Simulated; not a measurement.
## Two states of Ba2MnMoO6

```yaml
crystal:
  lattice:
    - [-0.07517, 4.12721, 4.08666]
    - [3.99684, -0.09708, 4.10858]
    - [3.93113, 4.08341, -0.03137]
  atoms:
    - { symbol: O, position: [0.74259, 0.27194, 0.27465] }
    - { symbol: O, position: [0.29946, 0.74075, 0.24222] }
    - { symbol: O, position: [0.29035, 0.75132, 0.71626] }
    - { symbol: O, position: [0.75862, 0.25732, 0.76011] }
    - { symbol: O, position: [0.29202, 0.26332, 0.70668] }
    - { symbol: O, position: [0.72158, 0.75372, 0.24919] }
    - { symbol: Ba, position: [0.26830, 0.25673, 0.23792] }
    - { symbol: Ba, position: [0.77268, 0.72425, 0.73213] }
    - { symbol: Mo, position: [0.48982, 0.47034, 0.53716] }
    - { symbol: Mn, position: [0.01760, 0.96860, 0.99839] }
```

Method: PBE, with U_eff = 5.7 eV on Mn d, U_eff = 3.88 eV on Mo d (all-electron-ortho-atomic projectors); PAW, plane waves to 420 eV, 4×4×4 (shifted by 0.5, 0.5, 0.5 steps) mesh, methfessel-paxton occupations (width 0.1588 eV), atoms fixed.

State A: Mn10 up (collinear spin). State B: no moments (no spin polarisation).

Q: Which state is lower, and how do they differ?

A: State A is lower by 434.8 meV an atom at zero smearing.

| state | free energy (meV/atom) | largest moment in a small sphere (μB) | net moment (μB/cell) | gap on mesh (eV) | pressure (GPa) | largest force (eV/Å) |
| --- | --- | --- | --- | --- | --- | --- |
| A | 0.0 | 4.04 | 5.00 | 0.99 | 9.8 | 9.72 |
| B | 434.6 | 0.00 | 0.00 | metal | 3.8 | 9.53 |

Origin: a strained cell with displaced atoms, so it need not be a known compound. Caveats: an odd or shifted mesh can miss the band edges, so this level's true gap may be smaller; atoms or cell far from equilibrium; wide smearing; odd electron count without spin polarisation, so a magnetic state may lie lower; the k mesh is coarse if the cell is a metal.

Time and hardware: of two timed runs behind this (inputs of 10 atoms), the shorter took 85 s of wall time and the longer 88 s, on 2 threads (processor not recorded). The program was a development build.
